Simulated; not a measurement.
Ca3SiO, Ca3SnO, Ca3PbO: one prototype (antiperovskite), with Si, Sn, Pb on the same site. Each was relaxed with r2SCAN, and the gaps are read on those cells (d direct, i indirect). No spin polarisation and no zero-point or thermal terms; whether a cell exists isn't addressed.

| compound | a (Å) | gap, PBE (eV) | gap, r2SCAN (eV) | gap, HSE06 (eV) |
| --- | --- | --- | --- | --- |
| Ca3SiO | 4.696 | none (overlap 0.03) | 0.18 d (Γ) | 0.48 d (Γ) |
| Ca3PbO | 4.837 | none (overlap 0.07) | 0.19 d (Γ) | 0.44 d (Γ) |

**Question.** Fill in the row for Ca3SnO.

**Answer.**
```json
{"compound": "Ca3SnO", "a (Å)": "4.817", "gap, PBE (eV)": "none (overlap 0.06)", "gap, r2SCAN (eV)": "0.14 d (Γ)", "gap, HSE06 (eV)": "0.40 d (Γ)"}
```
Sn has 12 Ca at 3.41 Å; O has 6 Ca at 2.41 Å; Ca has 2 O at 2.41 Å and 4 Sn at 3.41 Å.

Spin-orbit coupling is left out; in compounds of Pb, Bi, Tl or Hg it can lower a gap by up to about 1 eV, split its edges or invert the bands.

Gaps or overlaps of about a tenth of an eV are at the limit of these meshes: between the points read a gap can be smaller or closed.

The meshes of the hybrids are coarse, so their gaps aren't converged to the digits shown.

Run times: 10 of the runs behind this (inputs of 5 atoms) needed 2.1 to 37 s of wall time each (median 6.8 s), on 2 to 4 threads of AMD EPYC 7R13 (Zen 3) or Intel Xeon Platinum 8375C (Ice Lake), plus one NVIDIA H100 GPU for one of the runs. The hosts were shared, so the times are rough. The program was a development build.
